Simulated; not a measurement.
# What DFT gives for NaPt2

```
Pt Na
1.0
     5.16366    0.00000    0.00000
     2.51981    4.47172    0.00000
     0.00000    0.00000   19.92694
Pt Na
4 2
Direct
  0.78709 0.76359 0.56688
  0.60676 0.62141 0.45730
  0.77298 0.26584 0.56435
  0.24116 0.82978 0.57344
  0.29807 0.26944 0.48566
  0.91111 0.98947 0.42656
```

Method: r2SCAN, dipole correction along c, no spin polarisation; PAW, plane waves to 500 eV, 4×4×1 (shifted by 0.5, 0.5, 0 steps) mesh, fermi-dirac occupations (width 0.1 eV), atoms fixed.

Problem. Which atom feels the largest force, and which way?

Solution. The largest is on Pt4: 3.39 eV/Å, components (2.29, -2.50, -0.15). It makes 169° with the line to a nearest neighbour, Pt3 at 2.36 Å, pointing away from it.

Problem. Is it stable against the elements?

Solution. 0.49 eV an atom against the elements' usual phases (free molecules for gases, crystals otherwise, with no correction for O₂ or N₂), so at this geometry it isn't bound against them. Relaxing would lower it.

Problem. What do density and ELF say about some of the short contacts?

Solution. Pt–Pt at 2.36 Å: least valence density 0.81 e/Å³ and ELF 0.33 there. Pt–Na at 2.89 Å: least valence density 0.11 e/Å³ and ELF 0.03 there. Na–Na at 3.00 Å: least valence density 0.04 e/Å³ and ELF 0.03 there, so no covalent bond. These are pseudo-fields; inside the PAW spheres they differ from the all-electron ones.

Problem. Is there a gap?

Solution. It is a metal, with about 6.5 states/eV a cell as the mean within 0.25 eV of the Fermi level, mostly Pt d (83 %).

Origin: a slab in vacuum, so it need not be a known compound. Caveats: the exchange-correlation potential is rough where the density is thin; many states at the Fermi level without spin polarisation, so a magnetic state may lie lower; the k mesh is coarse if the cell is a metal; atoms or cell far from equilibrium; stress is the mean over slab and vacuum.

Cost: the run behind this (6 atoms in its input) took 55 s of wall time on 2 threads (processor not recorded). The program was a development build.
